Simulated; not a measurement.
Start of a relaxation of SiGe:

```cif
data_structure
_symmetry_space_group_name_H-M 'P4/mmm'
_symmetry_Int_Tables_number 123
_cell_length_a 2.8997
_cell_length_b 2.8997
_cell_length_c 4.1008
_cell_angle_alpha 90.000
_cell_angle_beta 90.000
_cell_angle_gamma 90.000
_cell_volume 34.48
loop_
_atom_site_label
_atom_site_type_symbol
_atom_site_symmetry_multiplicity
_atom_site_Wyckoff_symbol
_atom_site_fract_x
_atom_site_fract_y
_atom_site_fract_z
_atom_site_occupancy
Si1 Si 1 d 0.50000 0.50000 0.50000 1
Ge1 Ge 1 a 0.00000 0.00000 0.00000 1
```

The calculation used DFT PBE, scalar-relativistic, plane waves, PAW. Cutoff 420 eV, Gaussian smearing, Γ-centred meshes. Cell and atoms relax on a converged mesh. In metals the finer mesh still leaves noise of several meV/atom or more. The steps can't lower the symmetry of their start. No spin polarisation.

A guess keeps its type if space group and coordination stay and the shape of the cell changes little (axis ratios within about 15 %, angles within 6°); the volume may change.

**Question.** Does it keep its structure type, or change into something else?

**Answer.** It keeps its type. The symmetry stays P4/mmm (No. 123). The end has the CuAu (L1_0) type. The volume per atom grows by 0.5 %, from 17.2 to 17.3 Å³. The shortest distance goes from 2.90 Å (Si–Ge, Ge–Ge and Si–Si) to 2.89 Å (Si–Ge). The ratio c/a of the conventional cell changes by a factor of 0.98. Counting neighbours within 15 % of an atom's shortest distance, the start has Ge 12, Si 12 and the end Ge 12, Si 12.

The zero of energy is the elements' standard structures at the same level; no fitted shifts are applied.

**Question.** At what energy does it end?

**Answer.** +0.52 eV/atom. The separate elements lie lower, so it is unstable against them.

The last run used a 20×20×14 mesh (in the run's order of axes) for its 2-atom cell and Gaussian smearing of 0.10 eV. Symmetry constrained the relaxation, so the result can be a saddle point. Another cell of SiGe relaxed alike, in P6/mmm, lies 182 meV/atom lower, so this cell isn't the stable form at this level.

Wall time of the runs with 2 atoms in the input, where recorded: PBE single point, 0.89 s; PBE cell relaxation (2 runs), 32 to 61 s each. They ran on one thread of Intel Xeon Platinum 8488C (Sapphire Rapids). Launch command: `dft run input.yaml --threads 1 --pin off --max-ram 2560MiB --backend cpu --events-out ev --progress --plain --runs-dir out`. The times give a sense of scale, and aren't a controlled comparison. The hosts were shared, so the times are rough. The program was a development build.
